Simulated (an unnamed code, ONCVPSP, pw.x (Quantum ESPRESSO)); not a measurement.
# Equation-of-state test of one ONCV potential (oxygen (O))

```
Element                 : oxygen (O)
Generator               : ONCVPSP 4.0.1.1 (patched build)
Type                    : optimised norm-conserving Vanderbilt (ONCV)
Functional              : LDA (Perdew-Wang 92)
Relativity              : scalar-relativistic
Frozen core             : [He]
Valence charge          : 6
Reference configuration : 2s1 2p5
Partial waves           : 2s: rc 0.65 bohr, ncon 3, nbas 7, qcut 11.8 1/bohr, 1 projector; 2p: rc 1.70 bohr, ncon 4, nbas 8, qcut 8.6 1/bohr, 2 projectors, debl 0.7 Ha; d scattering state at 0.27 Ha: rc 1.60 bohr, ncon 3, nbas 6, qcut 7.7 1/bohr, 1 projector
Local potential         : polynomial inside 0.60 bohr (lpopt 4, dvloc0 0 Ha)
Core correction         : Teter function, fcfact 4.25, rcfact 1.1
```

Crystal test: fcc O in pw.x 7.5, no spin, 18³ k-points, Fermi–Dirac smearing 0.01 Ry, cutoffs 130/520 Ry. The reference is all-electron LAPW (unnamed code) with the same functional, mesh and smearing; V0 and B0 come from Birch–Murnaghan fits to the pressures at five volumes. Errors are pseudo minus all-electron; Δ is the rms difference of the E(V) curves that follow from these fits, minima aligned, over ±6 % about the mean V0. Mesh and smearing are coarse, so the numbers serve the comparison and aren't converged zero-temperature values; the lattice is a test structure that the element need not adopt. Spin polarisation is left out.

| V (Å³/atom) | P all-electron (GPa) | P pseudo (GPa) |
| --- | --- | --- |
| 6.852 | 11.85 | 13.58 |
| 7.033 | 5.78 | 7.38 |
| 7.213 | 0.50 | 1.99 |
| 7.393 | -4.09 | -2.72 |
| 7.574 | -8.08 | -6.83 |

All-electron: a0 = 3.070 Å (V0 = 7.23 Å³/atom), B0 = 194.3 GPa.

Pseudopotential: mean pressure error (GPa): +1.49; a0 (Å): 3.077; a0 error (%): +0.25; B0 error (%): -0.9; Δ (meV/atom): 2.3.

Question: At the middle volume, how do free energy and pressure move when the wave cutoff is lowered (ecutrho kept at four times it)?

Answer:

```tsv
cutoff (Ry)	shift of F (meV/atom)	shift of P (GPa)
58	+562.6	-37.21
78	+106.5	-11.23
104	+5.8	-1.23
```

The run at the middle volume (195 k-points, 5 iterations) took about 36 s on one core of a shared host (Neoverse-N1, 64 threads, 124 GiB, load 55).
